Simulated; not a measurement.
Theory: DFT PBE, scalar-relativistic, plane waves, PAW. All cells share a 420 eV cutoff and Γ-centred k meshes spaced about 0.3 Å⁻¹ or finer (0.25 for metals, 2π included). Collinear spin where magnetic atoms keep a moment.

These are static total energies at zero pressure.

Compare these two cells of MnRuN2, each relaxed at this level.

A. (ferromagnetic moments up to 0.6 μB)

```xyz
4
Lattice="3.0086 0.0000 0.0000 0.0000 3.0086 0.0000 0.0000 0.0000 4.6786" Properties=species:S:1:pos:R:3 pbc="T T T"
Mn    0.0000    0.0000    0.0000
Ru    1.5043    1.5043    2.3393
N     0.0000    1.5043    1.0165
N     1.5043    0.0000    3.6621
```

B. (ferromagnetic moments up to 0.4 μB)

```xyz
8
Lattice="-2.2114 2.2114 4.3485 2.2114 -2.2114 4.3485 2.2114 2.2114 -4.3485" Properties=species:S:1:pos:R:3 pbc="T T T"
Mn    0.0000    0.0000    0.0000
Mn    0.0000    2.2114    2.1742
Ru    0.0000    0.0000    4.3485
Ru    2.2114    0.0000    2.1742
N     1.1057    1.2535    3.2614
N     1.1057    0.9579   -1.0871
N     1.2535   -1.1057    5.4356
N     0.9579    3.3171    1.0871
```

**Question.** Which would you expect to be lower, and how large is the difference?

**Answer.** A is lower, by 17 meV/atom. A has Mn and Ru ordered on zinc blende sites, space group P-4m2 (No. 115), 10.6 Å³/atom and no gap on its mesh; B has the chalcopyrite type, space group I-42d (No. 122), 10.6 Å³/atom and no gap. In A, Mn is surrounded by 4 N at 1.82 Å; Ru has 4 N at 2.00 Å; N has 2 Mn at 1.82 Å and 2 Ru at 2.00 Å. In B, Mn has 4 N at 1.82 Å, 4 Mn at 3.10 Å and 8 Ru at 3.10–3.13 Å; around Ru lie 4 N at 1.99 Å, 4 Ru at 3.10 Å and 8 Mn at 3.10–3.13 Å; N is surrounded by 2 Mn at 1.82 Å and 2 Ru at 1.99 Å. Both come from trial cells of a structure search.

The k mesh leaves some 4 meV/atom of noise in the energy of each metallic cell. Another magnetic order may lie lower. Cells relaxed within their symmetry can be saddle points.

Wall time of the runs, where recorded: PBE cell relaxation (2 runs, 4 to 8 atoms), 8.4 to 13 min each on one thread; PBE phonon run, 19 min on 3 threads. They ran on Intel Xeon at 2.7 GHz. Launch command of the longest: `dft run input.yaml --threads 3 --pin off --max-ram 7680MiB --backend cpu --events-out ev --progress --plain --runs-dir out`. Each time covers all that its run computed. The hosts were shared, so the times are rough. The program was a development build.
